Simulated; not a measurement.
**Two states of VIO**

```yaml
crystal:
  lattice:
    - [4.10953, 0.00364, -0.00091]
    - [0.00326, 3.67480, 0.00169]
    - [-0.00204, 0.00421, 9.15523]
  atoms:
    - { symbol: V, position: [0.25276, 0.30152, 0.09541] }
    - { symbol: V, position: [0.76682, 0.69884, 0.88768] }
    - { symbol: O, position: [0.26270, 0.76873, 0.93910] }
    - { symbol: O, position: [0.75720, 0.24374, 0.03294] }
    - { symbol: I, position: [0.25548, 0.75498, 0.30988] }
    - { symbol: I, position: [0.76460, 0.20704, 0.68202] }
```

Single point with PBE, with U = 2.71 eV and J = 0.84 eV on V d (all-electron-ortho-atomic projectors). Cutoff 420 eV, PAW datasets, 5×5×2 (shifted by 0, 0.5, 0 steps) k mesh, fermi-dirac filling (width 0.1 eV).

State A: V1 up, V2 up (collinear spin). State B: V1 down, V2 up (collinear spin).

Q: Compare the two self-consistent states.

A: State B is lower by 3.2 meV an atom at zero smearing.

```json
{"state": "A", "free energy (meV/atom)": "3.1", "largest moment in a small sphere (μB)": "1.59", "net moment (μB/cell)": "4.00", "gap on mesh (eV)": "0.56", "pressure (GPa)": "-4.1", "largest force (eV/Å)": "2.80"}
{"state": "B", "free energy (meV/atom)": "0.0", "largest moment in a small sphere (μB)": "1.55", "net moment (μB/cell)": "0.01", "gap on mesh (eV)": "0.65", "pressure (GPa)": "-4.2", "largest force (eV/Å)": "2.84"}
```

Origin: a cell with some sites substituted, so it need not be a known compound. Caveats: an odd or shifted mesh can miss the band edges, so this level's true gap may be smaller; no spin-orbit coupling, which can shift this gap by tenths of an eV; atoms or cell far from equilibrium.

Cost: of two timed runs behind this (inputs of 6 atoms), the shorter needed 84 s of wall time and the longer 97 s, on one thread (processor not recorded). The program was a development build.
